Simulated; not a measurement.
Energy, volume and coordination in Al3Cu2

The calculation used an electronic-structure code, DFT PBE, scalar-relativistic, plane waves, PAW. All cells share a 420 eV cutoff and Γ-centred k meshes spaced at most about 0.3 Å⁻¹ (about 0.25 or finer for metals, 2π included). No spin polarisation.

All energies are static (0 K, no zero-point motion). Rows are sorted by volume; energies count from the lowest form computed. Coordination counts all near atoms (those within 1.25 times the shortest distance at each site; a plus sign parts nearer from farther groups; a slash parts the counts of unlike sites). The table shows 5 of 16 forms computed.

| row | form | source | atoms | coordination | V (Å³/atom) | gap on mesh (eV) | ΔE (meV/atom) |
| --- | --- | --- | --- | --- | --- | --- | --- |
| 1 | P6_3/mmc | invented | 10 | Al 12, Cu 12 | 14.5 | 0 | 156 |
| 2 | Immm | invented | 5 | Al 4+4/11, Cu 10 | 14.8 | 0 | ? |
| 3 | P-3m1 | Materials Project | 5 | Al 11/6+6, Cu 8+3 | 15.0 | 0 | 0 |
| 4 | P-62m | invented | 5 | Al 10, Cu 9 | 15.7 | 0 | 140 |
| 5 | Pm-3m | invented | 5 | Al 2, Cu 6/12+8 | 18.4 | 0 | 564 |

The cell of row 2:

```yaml
crystal:
  lattice:
    - [-2.03060, 2.47865, 3.66460]
    - [2.03060, -2.47865, 3.66460]
    - [2.03060, 2.47865, -3.66460]
  atoms:
    - { symbol: Al, position: [0.69149, 0.19149, 0.50000] }
    - { symbol: Al, position: [0.30851, 0.80851, 0.50000] }
    - { symbol: Al, position: [0.00000, 0.00000, 0.00000] }
    - { symbol: Cu, position: [0.26092, 0.50000, 0.76092] }
    - { symbol: Cu, position: [0.73908, 0.50000, 0.23908] }
```

Q: Estimate the missing energy, and say where the row ranks.

A: 65 meV/atom, which puts it above row 3 and below row 4. Counting all near atoms, row 2 has Al 4+4/11, Cu 10 and the lowest form (row 3) has Al 11/6+6, Cu 8+3.

Materials Project cells can be hypothetical, and an observed structure of this formula, if there is one, may be missing.

Cells relaxed within their symmetry can be saddle points. Some types were kept out of the candidates beforehand, so the set may lack a known form.

Neither density nor coordination number alone sets the energy order. The lowest form listed, row 3, has an intermediate volume, while the densest, the twelve-coordinate row 1, lies 156 meV/atom higher. Row 5 is the clear outlier at 564 meV/atom. Its counts fit a perovskite-like arrangement, in which each Al has only two near neighbours. Such an open framework suits directional or ionic bonding, but wastes the cohesion that delocalised sp electrons gain from a more even, compact surrounding.

Among the compact forms, the pattern of unlike contacts probably matters more than the packing itself. The symmetry and coordination of row 3 suggest the Ni2Al3 type, a CsCl derivative with ordered vacancies on the transition-metal sublattice. This keeps many Al–Cu contacts, favoured by sp–d hybridisation, and the vacancies accommodate the Al-rich composition while limiting the number of valence electrons per CsCl-like subcell. The ranking compares forms of one composition only, so it doesn't show whether row 3 resists decomposition into neighbouring Al–Cu phases.
